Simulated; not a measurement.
## LaHg: the change of pressure and energy above given cell with volume ratio

Results calculated with an electronic-structure code, not measured. Plane-wave density functional theory, PAW datasets, Gaussian smearing 0.05 eV: equation of state, the given zero-pressure cell scaled in volume with shape and atoms relaxed.

The cell before it is scaled or strained (space group Pm-3m, No. 221):
```
LaHg
1.0
      3.8789     0.0000     0.0000
      0.0000     3.8789     0.0000
      0.0000     0.0000     3.8789
La Hg
1 1
Direct
  0.00000 0.00000 0.00000
  0.50000 0.50000 0.50000
```

Settings of every row: functional r2SCAN; exact exchange fraction 0; fraction rule fixed; exchange screening 0 Å⁻¹; dispersion D3(BJ)-ATM; spin treatment none; moment partition spheres; spin axis none; wave cutoff 500 eV; k mesh 8x8x8.

Atom hubbard u: 0 on all atoms.

Limits: no spin-orbit coupling, which matters for these elements.

| row | volume ratio | V (Å³/atom) | pressure (GPa) | energy above given cell (meV per atom) |
| --- | --- | --- | --- | --- |
| 1 | 0.96 | 28.014 | 2.67 | 9.35 |
| 2 | 0.98 | 28.597 | 1.26 | 2.23 |
| 3 | 1 | 29.181 | 0 | 0 |
| 4 | 1.02 | 29.765 | -1.12 | 2.11 |
| 5 | 1.04 | 30.348 | ? | ? |

Question: what pressure and energy above given cell should row 5 give?

Worked fit of pressure. Take u = (V_r/V)^(2/3) − 1 with V_r = 28.889 Å³ an atom, which is twice the finite (Eulerian) strain; such expansions in the strain, on which the Birch-Murnaghan equation of state is built, carry the rest volume and the bulk modulus. The shown rows have u = 0.02072, 0.0068, -0.00668, -0.01972. Least squares give pressure = 0.611 + 93.43 × u + 285.7 × u² GPa; a straight line predicts inner rows, each left out in turn, worse (root mean square 0.074 against 5.5e-05 GPa). All shown rows lie on it to the printed digit. The pressure vanishes at u = -0.0067, or V = 29.18 Å³ an atom, and there the bulk modulus with shape and atoms relaxed is B = −V dP/dV = (2/3)(1 + u) dP/du = 59.3 GPa. The withheld row has u = -0.03231, so the fit gives 0.611 + 93.43 × (-0.03231) + 285.7 × (-0.03231)² = -2.11 GPa.

The calculation gave -2.12 GPa. The fit lies 0.01 GPa (0.21 % of the column's range) above it, one unit of the last digit. This row lies beyond the range of the fit.

Worked fit of energy above given cell. Take u = (V_r/V)^(2/3) − 1 with V_r = 28.889 Å³ an atom, which is twice the finite (Eulerian) strain; such expansions in the strain, on which the Birch-Murnaghan equation of state is built, carry the rest volume and the bulk modulus. The shown rows have u = 0.02072, 0.0068, -0.00668, -0.01972. Least squares give energy above given cell = 0.537 + 166.28 × u + 12490.4 × u² meV per atom; a straight line predicts inner rows, each left out in turn, worse (root mean square 3.2 against 0.035 meV per atom). The rows lie off it by 0.01, -0.02, 0.02, -0.01. The withheld row has u = -0.03231, so the fit gives 0.537 + 166.28 × (-0.03231) + 12490.4 × (-0.03231)² = 8.20 meV per atom.

The calculation gave 8.09 meV per atom. The fit lies 0.11 meV per atom (1.4 % of the value, 1.2 % of the column's range) above it; its largest miss of a shown row is 0.02 meV per atom. This row lies beyond the range of the fit.

Cost: 5 of the runs behind this (inputs of 2 atoms) took 2 to 2.1 s of wall time each (median 2.1 s), on 4 threads of Arm Neoverse V1. Launch command: `dft run input.yaml --threads 4 --pin off --max-ram 6144MiB --backend cpu --events-out ev --progress --plain --runs-dir out`. The hosts were shared, and the program was a development build.
